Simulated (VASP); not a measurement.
Write the native input for VASP 6.6.1 that does the following.

- Task: single point
- Functional: PBE
- Potentials or basis: VASP PAW PBE potentials, release 64 (Cr_pv, Te)
- Cutoff: 520 eV
- k mesh: 6 × 6 × 6
- Occupations: gaussian, width 0.05 eV
- Spin: collinear spin, ferromagnetic start
- Starting moments: [3.0, 0.0] μB
- Hubbard terms: Cr d U = 6 eV
- Further INCAR settings: ALGO = Normal; EDIFF = 1e-07

The structure of CrTe lies in POSCAR:

```
CrTe
1.0
    0.0000000000      2.9896694500      2.9896694500
    2.9896694500      0.0000000000      2.9896694500
    2.9896694500      2.9896694500      0.0000000000
Cr Te
1 1
Direct
    0.5000000000      0.5000000000      0.5000000000
    0.0000000000      0.0000000000      0.0000000000
```

The cell comes from a database or a generator and needn't be the stable form of this composition.

The input as run:

INCAR

```
SYSTEM = CrTe
ALGO     = Normal         ! electronic algorithm
EDIFF    = 1E-7           ! SCF threshold, eV
ENCUT    = 520            ! plane-wave cutoff, eV
GGA      = PE             ! functional
ISIF     = 2              ! what is computed and relaxed
ISMEAR   = 0              ! smearing method
ISPIN    = 2              ! spin polarisation
LASPH    = .True.         ! aspherical terms in the spheres
LCHARG   = .False.        ! write CHGCAR
LDAU     = .True.         ! DFT+U
LDAUJ    = 0 0          
LDAUL    = 2 -1           ! shell
LDAUPRINT= 1            
LDAUTYPE = 2            
LDAUU    = 6 0            ! U, eV
LMAXMIX  = 4              ! l up to which the mixer works
LORBIT   = 11             ! projections on sites
LREAL    = .False.        ! projectors in reciprocal space
LWAVE    = .False.        ! write WAVECAR
MAGMOM   = 3 0            ! initial moments
NELM     = 120            ! most SCF steps
PREC     = Accurate       ! precision mode
SIGMA    = 0.05           ! smearing width, eV
```

KPOINTS

```
k-points
0
Gamma
  6 6 6
  0 0 0
```

Potentials or basis: VASP PAW PBE potentials, release 64 (Cr_pv, Te).

The run is started by

```sh
$ cat potpaw_PBE.64/Cr_pv/POTCAR potpaw_PBE.64/Te/POTCAR > POTCAR
$ mpirun -np 1 vasp_std > vasp.out
```

Results of the run:

The pressure is -2.3 GPa and the band gap on the k mesh is none (metal or under the smearing width). The net moment is 4.00 μB per cell. The site moments are Cr +4.16; Te -0.33 μB and the valence electrons inside the program's atomic spheres are Cr 10.53; Te 3.40.

Caveat: a cell with one magnetic atom can't hold antiferromagnetic order, which such compounds often take; the U is typed as a test and isn't derived for this compound.

Wall time 36 s on 1 thread of Intel(R) Xeon(R) Platinum 8488C (Sapphire Rapids) (shared host), peak memory 0.2 GiB.
